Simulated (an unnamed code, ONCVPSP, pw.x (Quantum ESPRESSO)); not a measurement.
## Equation-of-state test of one ONCV potential (Al)

| Property | Result |
| --- | --- |
| Element | Al (Z = 13) |
| Generator | ONCVPSP 4.0.1 |
| Type | optimised norm-conserving Vanderbilt (ONCV) |
| Functional | PBE |
| Relativity | scalar-relativistic |
| Frozen core | [Ne] |
| Valence charge | 3 |
| Reference configuration | 3s2 3p1 |
| Partial waves | 3s: rc 2.20 bohr, ncon 3, nbas 6, qcut 3.4 1/bohr, 2 projectors, debl 2.1 Ha; 3p: rc 2.35 bohr, ncon 4, nbas 7, qcut 3 1/bohr, 2 projectors, debl 3.6 Ha; d scattering state at 0.32 Ha: rc 1.90 bohr, ncon 4, nbas 7, qcut 5 1/bohr, local |
| Local potential | the d channel |
| Core correction | none |

Atomic tests: cutoffs needed: 4.7 Ha and 8.5 Ha (the cutoffs (Ha) at which the residual kinetic energy of the hardest occupied pseudo-wave falls to 1 and 0.1 mHa per electron); ghost test: no bound ghost flagged; GHOST(+) flagged for s at 93.1 eV; largest excitation error: +12 meV (all-electron minus pseudo) for 3s1 3p0, out of 4 test configurations.

Crystal test: fcc Al in pw.x 7.5, no spin, 14³ k-points, Fermi–Dirac smearing 0.01 Ry, cutoffs 35/140 Ry. The lattice is a test structure that the element need not adopt, and mesh and smearing are coarse.

pw.x input:

```
&control
  calculation='scf', prefix='x', pseudo_dir='./', outdir='./tmp', tstress=.true., disk_io='none'
/
&system
  ibrav=0, nat=1, ntyp=1, ecutwfc=35, ecutrho=140, nbnd=8,
  occupations='smearing', smearing='fd', degauss=0.01
/
&electrons
  conv_thr=1e-09, mixing_beta=0.4, electron_maxstep=70
/
ATOMIC_SPECIES
Al 1.0 Al.UPF
CELL_PARAMETERS angstrom
  0.00000000 2.02172157 2.02172157
  2.02172157 0.00000000 2.02172157
  2.02172157 2.02172157 0.00000000
ATOMIC_POSITIONS crystal
Al 0.0000 0.0000 0.0000
K_POINTS automatic
14 14 14 0 0 0
```

```bash
pw.x < Al.scf.in > Al.scf.out
```

How does the run end?

It converges; the pressure is 0.70 GPa against -0.17 GPa from all-electron LAPW.  The log shows:

```
     using ibrav=0 with symmetry is DISCOURAGED, use correct ibrav instead
     lattice parameter (alat)  =       5.4030  a.u.
     unit-cell volume          =     111.5297 (a.u.)^3
     number of electrons       =         3.00
     number of Kohn-Sham states=            8
     kinetic-energy cutoff     =      35.0000  Ry
     charge density cutoff     =     140.0000  Ry
     scf convergence threshold =      1.0E-09
     Exchange-correlation= PBE
     number of k points=   104  Fermi-Dirac smearing, width (Ry)=  0.0100
     iteration #  1     ecut=    35.00 Ry     beta= 0.40
     total energy              =      -4.14920600 Ry
     estimated scf accuracy    <       0.00557689 Ry
     iteration #  2     ecut=    35.00 Ry     beta= 0.40
     total energy              =      -4.14911455 Ry
     estimated scf accuracy    <       0.00190784 Ry
     iteration #  3     ecut=    35.00 Ry     beta= 0.40
     total energy              =      -4.14914271 Ry
     estimated scf accuracy    <       0.00000206 Ry
     iteration #  4     ecut=    35.00 Ry     beta= 0.40
     total energy              =      -4.14914498 Ry
     estimated scf accuracy    <       0.00000032 Ry
     iteration #  5     ecut=    35.00 Ry     beta= 0.40
     total energy              =      -4.14914504 Ry
     estimated scf accuracy    <          1.8E-09 Ry
     iteration #  6     ecut=    35.00 Ry     beta= 0.40
     the Fermi energy is     7.9212 ev
!    total energy              =      -4.14914504 Ry
     estimated scf accuracy    <          2.6E-10 Ry
     smearing contrib. (-TS)   =      -0.00208244 Ry
     The total energy is F=E-TS. E is the sum of the following terms:
     one-electron contribution =       2.84843365 Ry
     hartree contribution      =       0.00668452 Ry
     xc contribution           =      -1.60187213 Ry
     ewald contribution        =      -5.40030864 Ry
     convergence has been achieved in   6 iterations
          total   stress  (Ry/bohr**3)                   (kbar)     P=        6.95
     Message from routine punch:
     Nothing written, as per user request (disk_io='none')
```

Timing: one of the runs behind this, made with ONCVPSP, needed 2.2 s (wall time) on one thread of Intel Xeon 6975P-C. Command: `oncvpsp.x < Al.dat > Al.out`. The machine was shared with other jobs.
